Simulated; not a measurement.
Elements on the sites of an ideal wurtzite lattice, at a guessed lattice constant:

```
CELL_PARAMETERS angstrom
0.00000 0.00000 -6.11101
3.77223 6.53369 0.00000
3.77223 -6.53369 0.00000
ATOMIC_POSITIONS crystal
Be 0.00000 0.66667 0.33333
Be 0.50000 0.33333 0.16667
Be 0.50000 0.83333 0.66667
Be 0.50000 0.83333 0.16667
O 0.62200 0.16667 0.83333
O 0.12200 0.33333 0.66667
O 0.12200 0.33333 0.16667
Cd 0.00000 0.16667 0.33333
Cd 0.00000 0.16667 0.83333
Cd 0.00000 0.66667 0.83333
Cd 0.50000 0.33333 0.66667
Te 0.62200 0.16667 0.33333
Te 0.62200 0.66667 0.33333
Te 0.62200 0.66667 0.83333
Te 0.12200 0.83333 0.66667
Te 0.12200 0.83333 0.16667
```

Cell and atoms were relaxed without symmetry on coarser meshes and computed once more. The calculation used an electronic-structure code, DFT PBE, scalar-relativistic, plane waves, PAW.

Cutoff 420 eV; k points 5×5×5 on the computed 16-atom cell (Γ-centred); Gaussian smearing, width 0.02 eV; no spin polarisation.

The relaxation ran on 2×2×2 (shifted) and then 3×3×3 k points with a smearing of 0.1 eV, from sites shaken by 0.02 Å.

Task: What does the relaxation give?

Result: A volume of 23.40 Å³/atom and a gap on the mesh of 0.60 eV. It lies 0.77 eV/atom below the elements' standard states (static lattices, no corrections for gases). The atoms leave their sites by 0.80 Å (root mean square) and 1.45 Å at most, and the cell stretches by up to 7.0 % at fixed volume, so the lattice hasn't survived.

```
Be O Cd Te
1.0
     0.24768    0.21683   -6.74663
     3.83811    6.73462   -0.38586
     4.27743   -6.98829    0.07860
Be O Cd Te
4 3 4 5
Direct
  0.09344 0.57845 0.28405
  0.40181 0.29275 0.12716
  0.40321 0.96259 0.79828
  0.57119 0.78583 0.12771
  0.43022 0.17450 0.91503
  0.11537 0.35484 0.66694
  0.21501 0.39073 0.25056
  0.04938 0.20880 0.36475
  0.93924 0.26700 0.83692
  0.02530 0.68033 0.82412
  0.43827 0.30605 0.69236
  0.63215 0.12866 0.33109
  0.73978 0.52090 0.17637
  0.60528 0.68408 0.79788
  0.10267 0.87223 0.62751
  0.20747 0.79673 0.16424
```

Spin-orbit coupling is left out, which matters for the bands of heavy elements. The gap is read on a mesh, which can miss the band edges, so it can be too wide.

Cost: 2 runs of about 15 core-minutes in all (earlier runs that led there not counted), on Arm Neoverse V2 (shared hosts).